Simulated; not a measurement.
(100) slab cut from the bulk of La3In, 15 Å of vacuum:

```xyz
8
Lattice="5.0771 0.0000 0.0000 0.0000 5.0771 0.0000 0.0000 0.0000 22.6157" Properties=species:S:1:pos:R:3 pbc="T T T"
La    2.5386    0.0000    7.5000
La    0.0000    2.5386    7.5000
La    2.5386    2.5386   10.0386
In    0.0000    0.0000   10.0386
La    2.5386    0.0000   12.5771
La    0.0000    2.5386   12.5771
La    2.5386    2.5386   15.1157
In    0.0000    0.0000   15.1157
```

These are results of an electronic-structure code, DFT PBE, scalar-relativistic, plane waves, PAW, not measurements. Cutoff 420 eV; k points 7×7×1 on the computed 8-atom cell (Γ-centred); Gaussian smearing, width 0.10 eV; no spin polarisation. A dipole correction removes the field between periodic images along c.

This base run converges in 9 iterations with a largest force of 0.630 eV/Å and a work function of 3.21 eV on the top face.

Settings are then changed, some of them on purpose to poor values; changes count from the base run, and γ keeps the base's bulk energy.

Q: What happens with field of -0.3 V/Å along c?

A: It converges in 13 iterations; ΔE at zero smearing (meV/atom) -11.7, largest force (eV/Å) 0.592.

Q: What happens with cutoff 700 eV?

A: It converges in 9 iterations; ΔE at zero smearing (meV/atom) -0.7, Δφ top (eV) 0.00, largest force (eV/Å) 0.630.

Q: What happens with no dipole correction, vacuum of 5 Å?

A: It converges in 9 iterations; ΔE at zero smearing (meV/atom) -68.3, Δγ (J/m²) -0.170, largest force (eV/Å) 1.024.

Q: What happens with no preconditioner, β = 0.7?

A: It converges in 17 iterations; ΔE at zero smearing (meV/atom) 0.0, Δγ (J/m²) 0.000, Δφ top (eV) 0.00, largest force (eV/Å) 0.630.

Q: What happens with k mesh 2×2×1?

A: It converges in 12 iterations; ΔE at zero smearing (meV/atom) +8.7, Δγ (J/m²) +0.022, Δφ top (eV) +0.02, largest force (eV/Å) 0.600.

Settings at which electrons spill into the vacuum are left out.

Spin-orbit coupling is left out, which matters for the bands of heavy elements.

Wall times: PBE cell relaxation (4 atoms), 15 s; PBE single point (6 runs, 8 atoms), 5.2 to 58 s each. They ran on 2 threads of Arm Neoverse V1. Launch command: `dft run input.yaml --threads 2 --pin off --max-ram 5632MiB --backend cpu --events-out ev --progress --plain --runs-dir out`. Each time covers all that its run computed. The hosts were shared, and the program was a development build.
